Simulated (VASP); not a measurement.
Crystal: WCl5.

```
W Cl
1.0
     4.25786    0.00000    0.00000
    -2.12893    3.68741    0.00000
     0.00000    0.00000   10.48799
W Cl
1 5
Direct
  0.00000 0.00000 0.00000
  0.33333 0.66667 0.50000
  0.66667 0.33333 0.50000
  0.50000 0.00000 0.00000
  0.00000 0.50000 0.00000
  0.50000 0.50000 0.00000
```

The cell was built by a generator and needn't be a form met in nature.

```yaml
Program: VASP 6.6.1
Task: relaxation of cell and atoms
Functional: PBE
Potentials_or_basis: VASP PAW PBE potentials, release 64 (W_sv, Cl)
Cutoff: 520 eV
k_mesh: 4 × 4 × 2
Occupations: gaussian, width 0.15 eV
Spin: no spin polarisation
```

At the start: pressure 41.7 GPa; volume 27.44 Å³/atom.

Task: Where does the relaxation end?

Result: Over 9 steps the energy falls by 1947.5 meV/atom and the volume is 37.91 Å³/atom (+38.1 %); space group P6/mmm (No. 191, to 0.05 Å).

Step by step:
```
step  energy change (eV)  largest force (eV/Å)  pressure (GPa)  volume (Å³)
   1              0.0000                0.0000           41.69       164.67
   2             -6.8048                0.0000           -4.07       378.57
   3            -11.5813                0.0000            0.16       253.64
   4            -11.5793                0.0000           -0.57       259.22
   5            -11.5849                0.0000           -0.20       256.08
   6            -11.5888                0.0000           -0.20       254.78
   7            -11.6010                0.0000           -0.23       250.88
   8            -11.6267                0.0000           -0.15       243.07
   9            -11.6849                0.0000           -0.17       227.44
```

Final structure:
```
CELL_PARAMETERS angstrom
5.31452 0.00000 0.00000
-2.65726 4.60251 0.00000
0.00000 0.00000 9.29847
ATOMIC_POSITIONS crystal
W 0.00000 0.00000 0.00000
Cl 0.33333 0.66667 0.50000
Cl 0.66667 0.33333 0.50000
Cl 0.50000 0.00000 0.00000
Cl 0.00000 0.50000 0.00000
Cl 0.50000 0.50000 0.00000
```

Caveat: the k mesh is coarse (spacing up to 0.43 Å⁻¹), so the values aren't converged; the volume moved by over 15 % at a fixed basis, so the end points are rough; this functional lacks dispersion, which binds the layers, so the pressure and a relaxed spacing across them are unreliable, and here the layers came unbound; an odd number of electrons without spin polarisation forces a metal; a magnetic or distorted state may lie lower.

Timing: the PBE cell relaxation behind this (6 atoms in its input) needed 2 min (wall time) on one MPI rank of Intel Xeon Platinum 8559C (Emerald Rapids). Launch command: `mpirun -np 1 vasp_std > vasp.out`. The host was shared with other jobs, which can slow a run.
